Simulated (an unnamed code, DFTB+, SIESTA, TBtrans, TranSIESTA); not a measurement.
# Green-function transport: diisocyanobenzene between two C chains (relaxed at zero bias, lead layers held), part 2 of 6

Which level of theory is enough for the transmission of diisocyanobenzene between two C chains (relaxed at zero bias, lead layers held)? The current runs along the third cell vector; the first and last atoms are layers of the leads.

SIESTA 5.4.2, the unnamed code, TranSIESTA 5.4.2, TBtrans 5.4.2 and DFTB+ 25.1 with libNEGF; PBE, numerical atomic orbitals (DZP), PseudoDojo norm-conserving files converted to PSML; other levels are named step by step (the session's first sound run).

So far. Step 2 (Relaxing the channel): The path lists 11 of the run's 12 geometries; the energy of the last one is missing from the table. From the first geometry to the last the energy changes by -1.56 eV.

### Step 3. The same cell by plane waves

This step: PBE, plane waves with PAW; transmission by layers (unnamed code).

Plane waves have no basis tied to the atoms, so this run checks the orbital bases from outside. It uses PAW potentials and a periodic cell whose end atoms stand for the leads. Level: PBE, plane waves with PAW; transmission by layers.

input.yaml

```yaml
crystal:
  lattice:
    - [10.8160157556, 0.0, 0.0]
    - [0.0, 9.0, 0.0]
    - [0.0, 0.0, 29.9957231111]
  atoms:
    - { symbol: C, position: [0.5000000114, 0.5000000001, 0.0213363751] }
    - { symbol: C, position: [0.5000000114, 0.5000000001, 0.0640091253] }
    - { symbol: C, position: [0.5000000114, 0.5000000001, 0.1066818756] }
    - { symbol: C, position: [0.5000000114, 0.5000000001, 0.1493546258] }
    - { symbol: C, position: [0.5000000114, 0.5000000001, 0.192027376] }
    - { symbol: C, position: [0.5000000114, 0.5000000001, 0.2347001262] }
    - { symbol: C, position: [0.5000000111, 0.4999999893, 0.2784941877] }
    - { symbol: C, position: [0.5000000089, 0.4999999758, 0.3220587566] }
    - { symbol: C, position: [0.5000000299, 0.4999999333, 0.3659230415] }
    - { symbol: "N", position: [0.5000000144, 0.4999999309, 0.4067910066] }
    - { symbol: C, position: [0.5000001207, 0.4999999311, 0.4519980295] }
    - { symbol: H, position: [0.2976505998, 0.499999568, 0.4579241321] }
    - { symbol: H, position: [0.7023497089, 0.5000005608, 0.4579240817] }
    - { symbol: C, position: [0.6140460658, 0.5000000441, 0.4766736388] }
    - { symbol: C, position: [0.3859542531, 0.4999998326, 0.4766736838] }
    - { symbol: C, position: [0.6140460502, 0.4999996588, 0.5233264142] }
    - { symbol: C, position: [0.3859543632, 0.5000000193, 0.5233264605] }
    - { symbol: H, position: [0.7023496874, 0.4999994579, 0.5420759225] }
    - { symbol: H, position: [0.2976507752, 0.5000004124, 0.542076002] }
    - { symbol: C, position: [0.5000002458, 0.4999997549, 0.5480021456] }
    - { symbol: "N", position: [0.5000003715, 0.4999997472, 0.5932077688] }
    - { symbol: C, position: [0.5000001593, 0.4999998689, 0.6340787771] }
    - { symbol: C, position: [0.5000000406, 0.4999999763, 0.6779404339] }
    - { symbol: C, position: [0.5000000199, 0.4999999976, 0.7215059278] }
    - { symbol: C, position: [0.5000000114, 0.5000000001, 0.7652998702] }
    - { symbol: C, position: [0.5000000114, 0.5000000001, 0.8079726204] }
    - { symbol: C, position: [0.5000000114, 0.5000000001, 0.8506453707] }
    - { symbol: C, position: [0.5000000114, 0.5000000001, 0.8933181209] }
    - { symbol: C, position: [0.5000000114, 0.5000000001, 0.9359908711] }
    - { symbol: C, position: [0.5000000114, 0.5000000001, 0.9786636214] }
kpoints:
  mp_grid: { grid: [1, 1, 3] }
hamiltonian:
  xc: pbe
scf:
  occupations: { method: fermi_dirac, width: 0.05 }
output:
  transmission:
    leads: [[0, 1]]
    e_range: [-2.0, 2.0]
    de: 0.05
    kmesh: [1, 1]
    reduced_basis: true
  write_potential: true
  write_density: true
  volumetric_format: npy
```

On the command line:

```console
$ dft run input.yaml --threads 2 --pin off --max-ram 4096MiB --backend cpu --events-out ev --progress --plain --runs-dir out
```

Numbers of over 12 decimals in the logs are rounded to 6 here.

The log of the run:

```text
Warning: the atoms were moved onto the symmetric positions of the space group found under crystal.symmetry.tolerance 1.0e-5 (fractional; no operation is sought that the atoms, as they stand in a round, miss by more than twice it, and no atom is moved by as much as it), and the run uses the moved positions. Before a round's move an operation carried an atom to 5.38e-5 Å from where it should land, the largest such dist [...]
Engine: dft, x86_64-unknown-linux-gnu
Pseudopotentials: kind: paw
Pseudopotential: C, paw, valence charge 4, recommended cutoff 420 eV (normal), C.paw
Pseudopotential: N, paw, valence charge 5, recommended cutoff 420 eV (normal), N.paw
Pseudopotential: H, paw, valence charge 1, recommended cutoff 420 eV (normal), H.paw
Functional definition: PBE
  parameter kappa = 0.804
  parameter beta = 0.066725
  exchange = pbe_x(kappa = kappa, mu = beta*pi^2/3)
  correlation = pbe_c(beta = beta)
Crystal: 30 atoms, lattice volume = 2919.908 Å³
Basis set: ecut = 420 eV, 57091 PW (Γ)
Bands: 85, of which v1, the nominal top of the filled ones, is band 55 counted from 1 (54 counted from 0)
Symmetry: 8 space group operations
Space group: Pmmm (ITA 47), of the structure as read, at distance tolerance 1.4e-4 Å
k-points: 2 of 3
Non-local potential: C, projectors of the file, l = 0: 2, l = 1: 2, l = 2: 1
Non-local potential: N, projectors of the file, l = 0: 2, l = 1: 2, l = 2: 1
Non-local potential: H, projectors of the file, l = 0: 2, l = 1: 1
PAW form: soft (Blöchl's): semilocal exchange-correlation on the pseudo side does not see the compensation charge
PAW one-centre angular grid: C, 110 points (default); XC on 64 Gauss nodes
PAW one-centre angular grid: N, 110 points (default); XC on 64 Gauss nodes
PAW one-centre angular grid: H, 110 points (default); XC on 64 Gauss nodes
Initial density: superposition of atomic densities (neutral atoms: chi_scale 0, normalization atom), corrected by the library's trained network
Initial wavefunctions: pseudopotential atomic-orbital guess
Functional: x = pbe(κ = 0.804, μ = 0.219515), c = pbe(β = 0.066725)
SCF iter   1: F=—  HF=-6834.813934 eV  |F-HF|=—  |Δ(HF+E_count)|=         —  Δρ=3.39e-3  dr2=1.58e0  ethr=1.77e-3  ⟨swp⟩=8.0  Hψ=875  notcnv=0  defer=37
preconditioner: auto → LDOS  [metal: Δε(μ)=0.123 eV  Ē_g=11.330 eV  σ=0.050 eV  W_gap=0.46  n_scr=206 (ndim 8)  ℏωp=6.5 eV  f_vac=0.802  D(μ)=11.99/eV (n_scr^D=32)  β→1.0]
SCF iter   2: F=—  HF=-6834.671651 eV  |F-HF|=—  |Δ(HF+E_count)|=   1.42e-1  Δρ=2.02e-3  dr2=3.36e-1  ethr=1.44e-3  ⟨swp⟩=2.5  Hψ=270  notcnv=0  defer=43
SCF iter   3: F=—  HF=-6834.661762 eV  |F-HF|=—  |Δ(HF+E_count)|=   9.89e-3  Δρ=1.47e-3  dr2=2.06e-1  ethr=3.06e-4  ⟨swp⟩=3.0  Hψ=230  notcnv=0  defer=43
SCF iter   4: F=—  HF=-6834.638375 eV  |F-HF|=—  |Δ(HF+E_count)|=   2.34e-2  Δρ=6.69e-4  dr2=3.47e-2  ethr=1.87e-4  ⟨swp⟩=2.0  Hψ=210  notcnv=0  defer=43
SCF iter   5: F=—  HF=-6834.641118 eV  |F-HF|=—  |Δ(HF+E_count)|=   2.74e-3  Δρ=3.36e-4  dr2=4.87e-3  ethr=3.15e-5  ⟨swp⟩=1.5  Hψ=197  notcnv=0  defer=43
SCF iter   6: F=—  HF=-6834.641762 eV  |F-HF|=—  |Δ(HF+E_count)|=   6.43e-4  Δρ=1.33e-4  dr2=7.23e-4  ethr=4.43e-6  ⟨swp⟩=2.0  Hψ=245  notcnv=0  defer=43
SCF iter   7: F=—  HF=-6834.642107 eV  |F-HF|=—  |Δ(HF+E_count)|=   3.46e-4  Δρ=3.53e-5  dr2=3.08e-5  ethr=6.57e-7  ⟨swp⟩=2.0  Hψ=211  notcnv=0  defer=43
SCF iter   8: F=—  HF=-6834.642249 eV  |F-HF|=—  |Δ(HF+E_count)|=   1.41e-4  Δρ=1.21e-5  dr2=4.49e-6  ethr=2.80e-8  ⟨swp⟩=2.0  Hψ=238  notcnv=0  defer=43
SCF iter   9: F=—  HF=-6834.642258 eV  |F-HF|=—  |Δ(HF+E_count)|=   9.59e-6  Δρ=4.71e-6  dr2=7.94e-7  ethr=4.08e-9  ⟨swp⟩=3.0  Hψ=277  notcnv=0  defer=43
SCF iter  10: F=—  HF=-6834.642261 eV  |F-HF|=—  |Δ(HF+E_count)|=   2.22e-6  Δρ=1.64e-6  dr2=1.64e-7  ethr=7.21e-10  ⟨swp⟩=3.0  Hψ=286  notcnv=0  defer=43
SCF iter  11: F=-6834.642261 eV  HF=-6834.642261 eV  |F-HF|=4.16e-8  |Δ(HF+E_count)|=   2.99e-7  Δρ=8.00e-7  dr2=5.28e-8  ethr=9.09e-11  ⟨swp⟩=36.0  Hψ=1665  notcnv=0
SCF 1 converged in 11 iterations: F = -6834.642261 eV  dr2 = 5.28e-8
  greatest PAW one-centre occupation: 0.792 electrons in one spin orbital (limit 2), on the N atom at site 20 (counted from 0), in its partial waves of l = 0
transmission: 5 of 43 steps passed
transmission: 9 of 43 steps passed
[...]
transmission: 43 of 43 steps passed
WARN: The output density's exchange-correlation potential varies sharply where the density is thin. Do not read a vacuum level from v_tot or v_xc, or from such a field of the output density. On a cell that repeats whose density bears no net charge and no dipole along the vacuum's axis use v_es (v_loc + v_h of the components); under efield.dipole_correction with no amplitude use v_es + v_field, which holds any externa [...]
SCF converged after 11 iterations
Free energy (F): -6834.642261 eV
Harris-Foulkes:  -6834.642261 eV  (|F-HF|=4.16e-8)
Internal energy: -6834.538094 eV  (E = F + TS)
E sigma→0 (E₀):  -6834.590177 eV
Entropy (-TS):   -0.104167 eV (-3.472 meV/atom)
Fermi energy:    -3.789875 eV
--- Per-component energies (eV) ---
  E_band       = -1379.041084
  E_kinetic    = 2437.286417
  E_local      = -17172.031264  (includes V_loc(G=0)·N_el)
  E_nonlocal   = 759.642968
  E_hartree    = 7189.946620
  E_xc         = -1273.845257
  E_vxc        = -1577.991338  (∫ρ·V_xc dr)
  E_paw        = -2642.639672  (= ΣΔE_a)
  E_vpaw       = -205.831586  (= ΣTr[D̂ρ^β])
  E_aug_tail   = -0.004898  (compensation charges beyond the density's cutoff)
  E_ewald      = 3867.106992
  E_smearing   = -0.104167  (= −TS)
  E_closure    = -0.000000  (closes the sum)
  Σ components = -6834.642261   (vs F -6834.642261, Δ=0.00e0)
--- Band table (eV) ---
  k-point 0: bands = [... 51 lower, -5.6889, -4.7648, -4.4854, -4.0855, -3.7851, -2.7927, -2.6313, -2.2584, ... 26 higher]
  k-point 1: bands = [... 51 lower, -5.4411, -4.8234, -4.7537, -3.7998, -3.7248, -3.0430, -2.7765, -1.8053, ... 26 higher]
--- Transmission ---
  basis      : 855 plane waves across, 43 finite elements along
  points     : 1, standing for a mesh of 1 x 1
  energies   : 81 from -2.000000 to 2.000000 eV about the Fermi level, 0.050000 eV apart; the leads are filled to 0.000000 eV, and channels, transmission and decay are at 0.000000 eV
  crystal 0  : C1, at the sites [0, 1], period 1.2800 Å, over 15.36 Å; its Hamiltonian steps by up to 5.3 meV
    offset         : up to 0.0000 Å between an atom of the period and one for which it stands
    channels       : 2.000000e0 a spin
    conductance    : none, the energies end too early or step too widely for 300 K: set another output.transmission.e_range or a lower de, or, where they end at an eighth of basis.ecutwfc, a higher one
  junction   : crystal 0 to crystal 0, 0.53 to 29.25 Å
    transmission   : 6.103962e-1 a spin
    conductance    : none, the energies end too early or step too widely for 300 K: set another output.transmission.e_range or a lower de, or, where they end at an eighth of basis.ecutwfc, a higher one
```

Elapsed: 35 min, on 2 threads of Intel Xeon 6975P-C (Granite Rapids), shared host; peak memory 3.5 GiB.

This step gave:

* free energy: -6834.6423 eV
* transmission at the Fermi level: 0.6104

One spin. Table of transmission by energy, zero at the Fermi level:

energy (eV), transmission and a bar from the least value:
```
    -2.00      0.843 ##############################
    -1.90      0.792 #########################
    -1.80      0.743 ####################
    -1.70      0.698 ###############
    -1.55      0.641 ##########
    -1.45      0.610 ######
    -1.35      0.586 ####
    -1.25      0.569 ##
    -1.15      0.556 #
    -1.05      0.549 
    -0.90      0.547 
    -0.80      0.549 
    -0.70      0.554 #
    -0.60      0.561 #
    -0.50      0.570 ##
    -0.40      0.579 ###
    -0.25      0.592 #####
    -0.15      0.600 #####
    -0.05      0.607 ######
     0.00      0.610 ######
     0.05      0.613 #######
     0.15      0.618 #######
     0.25      0.622 ########
     0.40      0.625 ########
     0.50      0.627 ########
     0.60      0.629 ########
     0.70      0.631 #########
     0.80      0.634 #########
     0.90      0.638 #########
     1.05      0.646 ##########
     1.15      0.654 ###########
     1.25      0.664 ############
     1.35      0.677 #############
     1.45      0.692 ###############
     1.55      0.710 #################
     1.70      0.742 ####################
     1.80      0.767 ######################
     1.90      0.794 #########################
     2.00      0.823 ############################
```

One spin. The open channels of the lead stays at 2 for energy from -2 to 2 eV.

The transmission at the Fermi level is 0.610.

### Step 4. One principal layer of the lead

This step: PBE, numerical atomic orbitals (DZP), PseudoDojo norm-conserving files converted to PSML; periodic bulk run (SIESTA 5.4.2).

System of this step: principal layer of the lead. The cell holds 6 atoms: 6 C. Its edges and angles: a = 10.816 Å, b = 9.000 Å, c = 7.680 Å, α = 90.0°, β = 90.0°, γ = 90.0°. Vacuum lies along a and b. The structure's axis is c.

The half-infinite leads enter through self-energies, which come from the Hamiltonian of one bulk principal layer. This run also gives the lead's Fermi level, to which the junction is matched.

ELEC.fdf

```
SystemLabel ELEC
NumberOfAtoms 6
NumberOfSpecies 3
%block ChemicalSpeciesLabel
  1 6 C
  2 7 N
  3 1 H
%endblock ChemicalSpeciesLabel
LatticeConstant 1.0 Ang
%block LatticeVectors
  10.816016 0.000000 0.000000
  0.000000 9.000000 0.000000
  0.000000 0.000000 7.680000
%endblock LatticeVectors
AtomicCoordinatesFormat Ang
%block AtomicCoordinatesAndAtomicSpecies
  5.408008 4.500000 0.640000 1
  5.408008 4.500000 1.920000 1
  5.408008 4.500000 3.200000 1
  5.408008 4.500000 4.480000 1
  5.408008 4.500000 5.760000 1
  5.408008 4.500000 7.040000 1
%endblock AtomicCoordinatesAndAtomicSpecies
XC.Functional GGA
XC.Authors PBE
PAO.BasisSize DZP
PAO.EnergyShift 0.01 Ry
PAO.SplitNorm 0.15
Mesh.Cutoff 300 Ry
ElectronicTemperature 300 K
Spin non-polarized
MaxSCFIterations 200
SCF.MustConverge true
SCF.DM.Tolerance 0.0001
SCF.H.Tolerance 0.001 eV
SCF.Mixer.Method Pulay
SCF.Mixer.Weight 0.1
SCF.Mixer.History 10
WriteMullikenPop 1
%block kgrid.MonkhorstPack
  1 0 0 0.0
  0 1 0 0.0
  0 0 40 0.0
%endblock kgrid.MonkhorstPack
Diag.ParallelOverK true
TS.HS.Save true
TS.DE.Save true
```

On the command line:

```console
$ OMP_NUM_THREADS=1 mpirun -n 2 siesta ELEC.fdf > dzp.lead.out
```

The log of the run:

```text
[set-up: chosen lines alone; mixer, timer, moment and ruler lines and repeats of a warning are left out throughout]
                           *  WELCOME TO SIESTA  *
reinit: Reading from file ELEC.fdf
reinit: System Label: ELEC
%block PAO.Basis                 # Define Basis set
# WARNING: This information might be incomplete!
C                     2                    # Species label, number of l-shells
 n=2   0   2                         # n, l, Nzeta
   4.484      3.048
   1.000      1.000
 n=2   1   2 P   1                   # n, l, Nzeta, Polarization, NzetaPol
   5.436      3.692
   1.000      1.000
N                     2                    # Species label, number of l-shells
 n=2   0   2                         # n, l, Nzeta
   3.944      2.617
   1.000      1.000
 n=2   1   2 P   1                   # n, l, Nzeta, Polarization, NzetaPol
   4.781      3.167
   1.000      1.000
H                     1                    # Species label, number of l-shells
 n=1   0   2 P   1                   # n, l, Nzeta, Polarization, NzetaPol
   5.233      3.529
   1.000      1.000
%endblock PAO.Basis
siesta: System type = chain
initatomlists: Number of atoms, orbitals, and projectors:      6    78    48
redata: Spin configuration                          = none
redata: Mesh Cutoff                                 =   300.0000 Ry
redata: Max. number of SCF Iter                     =      200
Total number of electrons:    24.000000
siesta: k-grid: Number of k-points = 21
Attempting to read DM from file... Failed...
InitMesh: MESH = 120 x 96 x 90 = 1036800
InitMesh: Mesh cutoff (required, used) =   300.000   314.456 Ry
[...]
iscf     Eharris(eV)        E_KS(eV)     FreeEng(eV)     dDmax    Ef(eV) dHmax(eV)
   scf:    1     -981.217983     -973.692950     -973.696635  1.930650 -6.345013  3.820479
   scf:    2     -973.998095     -973.847578     -973.851263  0.010754 -6.102756  3.247101
   scf:    3     -974.535138     -974.262910     -974.266591  0.067556 -4.767439  0.082179
   scf:    4     -974.116184     -974.200669     -974.204352  0.031272 -5.421374  1.284445
   scf:    5     -974.304736     -974.263337     -974.267018  0.028377 -4.843823  0.020228
mix: Pulay -- inversion failed, > SVD [rank/size] 2 / 4
   scf:    6     -974.263358     -974.263351     -974.267031  0.000473 -4.834228  0.000447
   scf:    7     -974.263351     -974.263351     -974.267031  0.000014 -4.834272  0.000463
SCF Convergence by DM+H criterion
max |DM_out - DM_in|         :     0.0000137792
max |H_out - H_in|      (eV) :     0.0004628392
SCF cycle converged after 7 iterations
[...]
siesta: E_KS(eV) =             -974.2634
[...]
Max    0.000000    constrained
[...]
siesta: Final energy (eV):
siesta:  Band Struct. =    -314.581965
siesta:       Kinetic =     656.701043
siesta:       Hartree =    1387.070221
siesta:         Edftu =       0.000000
siesta:       Eso     =       0.000000
siesta:    Ext. field =       0.000000
siesta:         Exch. =    -314.770928
siesta:         Corr. =     -28.551387
siesta:     Bulk bias =       0.000000
siesta:   Exch.-corr. =    -343.322315
siesta:  Ion-electron =   -3371.865349
siesta:       Ion-ion =     697.153048
siesta:       Ekinion =       0.000000
siesta: D3 dispersion =       0.000000
siesta:         Total =    -974.263351
siesta:         Fermi =      -4.834272
[...]
WARNING: BASIS_ENTHALPY and BASIS_HARRIS_ENTHALPY files are deprecated. They will be removed in future releases.
[...]
Mulliken Atomic Populations:
Atom #   charge [q] valence [e]  Species
     1    -0.000000    4.000000  C
     2     0.000000    4.000000  C
     3    -0.000000    4.000000  C
     4     0.000000    4.000000  C
     5    -0.000000    4.000000  C
     6     0.000000    4.000000  C
--------------------
 Total     0.000000
[...]
Job completed
Job completed
```

Numbers from this step:

| Item | Value |
| --- | --- |
| free energy | -974.2670 eV |
| Fermi energy | -4.834 eV |
| orbitals | 78 |
| largest coupling past the next principal layer | 0 eV |

SIESTA lists orbital radii in bohr. The longest on the lead's atoms, 5.44 bohr, is 2.88 Å, so two such orbitals overlap up to 5.75 Å; the nearest atoms of layers two apart are 8.96 Å apart. The projectors of the pseudopotentials let the Hamiltonian reach a little farther than the overlap.

The open system couples each principal layer to its neighbours alone. The stored Hamiltonian has no element past the next layer.

[end of part 2 of 6]

[Logs are printed without paths, hosts, clocks, repeated set-up lines and the standing remarks that a program may print on its own settings, such as how far it seeks lower states.]

[Hosts, paths, dates, database ids (printed as entryN), source tags and the programs' standing remarks are cut or masked in the printed files.]

[The hand estimate by Mott's formula is printed only where it lies within 25 % of the full integral.]
